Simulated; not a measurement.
Level of theory: DFT PBE, scalar-relativistic, plane waves, PAW. All cells share a 420 eV cutoff and Γ-centred k meshes spaced at most about 0.3 Å⁻¹ (about 0.25 or finer for metals, 2π included). No spin polarisation.

These are static total energies at zero pressure.

Two forms of ScInS3 were relaxed alike.

A. Space group Pm (No. 6), monoclinic, a = 4.703 Å, b = 5.228 Å, c = 9.988 Å, β = 100.5°. Sc on its first site has 6 S at 2.47–2.73 Å; Sc on its second site has 2 S at 2.41–2.44 Å and 4 S at 2.61–2.74 Å; In on its first site is surrounded by 5 S at 2.51–2.75 Å; around In on its second site lie 4 S at 2.93–3.21 Å and 2 S at 3.41 Å; around S on its first site lie 1 S at 2.11 Å, 2 Sc at 2.58–2.74 Å, 1 S at 2.89 Å and 2 In at 3.41 Å; 5 more sites not described.

B. Space group Pm-3m (No. 221), cubic, a = 4.980 Å. Around Sc lie 6 S at 2.49 Å; In is surrounded by 12 S at 3.52 Å (long against covalent radii, as for large ions); S has 2 Sc at 2.49 Å, 4 In at 3.52 Å and 8 S at 3.52 Å.

Question: Which is lower in energy, and by how much?

Answer: A is lower, by 0.36 eV/atom. A has space group Pm (No. 6), 24.1 Å³/atom and no gap on its mesh; B has the cubic perovskite type, space group Pm-3m (No. 221), 24.7 Å³/atom and no gap. Counting S atoms around In and Sc (those within 1.25 times the shortest such distance or 1.15 times the sum of covalent radii, 1.27 where that leaves under three; the shortest distance is added where it exceeds 1.18 times the sum of covalent radii; a slash parts the counts of unlike sites), A has Sc 6, In 5/6 from 2.9 Å and B has Sc 6, In 12 from 3.5 Å. A holds S–S pairs (shortest 2.11 Å); in B the shortest S–S distance is 3.52 Å. Origin: A, invented, then shaken at random and relaxed again; B, invented. Shaken at random and relaxed again, B falls into A, 0.36 eV/atom lower, so it is a saddle point or a shallow minimum.

The zero gap of Pm-3m may come from the functional, which often closes small gaps. Cells without such a test can be saddle points.
